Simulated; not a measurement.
# MoW: the cost of one run

Computed with an electronic-structure code (DFT PBE, scalar-relativistic, plane waves, PAW, unless a step's input says otherwise).

## (1) The structure to begin with

Symmetry: P4/mmm, No. 123, tetragonal system. The conventional cell has a = 2.914 Å, b = 2.914 Å, c = 3.819 Å, α = 90.00°, β = 90.00°, γ = 90.00°. Mo (site symmetry 4/mmm) is surrounded by 8 W at 2.81 Å and 4 Mo at 2.91 Å. W (site symmetry 4/mmm) has 8 Mo at 2.81 Å and 4 W at 2.91 Å as nearest neighbours.

As a file:

```cif
data_structure
_symmetry_space_group_name_H-M 'P4/mmm'
_symmetry_Int_Tables_number 123
_cell_length_a 2.9138
_cell_length_b 2.9138
_cell_length_c 3.8191
_cell_angle_alpha 90.000
_cell_angle_beta 90.000
_cell_angle_gamma 90.000
_cell_volume 32.43
loop_
_atom_site_label
_atom_site_type_symbol
_atom_site_symmetry_multiplicity
_atom_site_Wyckoff_symbol
_atom_site_fract_x
_atom_site_fract_y
_atom_site_fract_z
_atom_site_occupancy
Mo1 Mo 1 d 0.50000 0.50000 0.50000 1
W1 W 1 a 0.00000 0.00000 0.00000 1
```

This is candidate A: CuAu (L1_0) type (P4/mmm, No. 123).

(A quick probe on a coarse mesh, which set the mesh and smearing, is not shown.)

## (3) Relaxing cell and atoms (candidate A)

File input.yaml:

```yaml
crystal:
  lattice:
    - [2.9137887273, 0.0, 0.0]
    - [0.0, 2.9137887273, 0.0]
    - [0.0, 0.0, 3.8191445104]
  atoms:
    - { symbol: Mo, position: [0.5, 0.5, 0.5] }
    - { symbol: W, position: [0.0, 0.0, 0.0] }
basis:
  ecutwfc: 420
kpoints:
  mp_grid: { grid: [18, 18, 14] }
hamiltonian:
  xc: pbe
scf:
  occupations: { method: gaussian, width: 0.1 }
output:
  forces: true
  stress: true
  eigenvalues: true
relax:
  adjacent_minimum: "off"
  f_tol: 0.01
  max_steps: 80
  cell: { stress_tol: 0.05 }
```

Run with:

```bash
dft run input.yaml --threads 1 --pin off --max-ram 2560MiB --backend cpu --events-out ev --progress --plain --runs-dir out
```

**Question.** How long does this run take on 1 thread of INTEL XEON PLATINUM 8581C at 2.30GHz (Emerald Rapids), shared host, and how much memory does it need?

About 67 s, with a peak of 0.58 GiB.
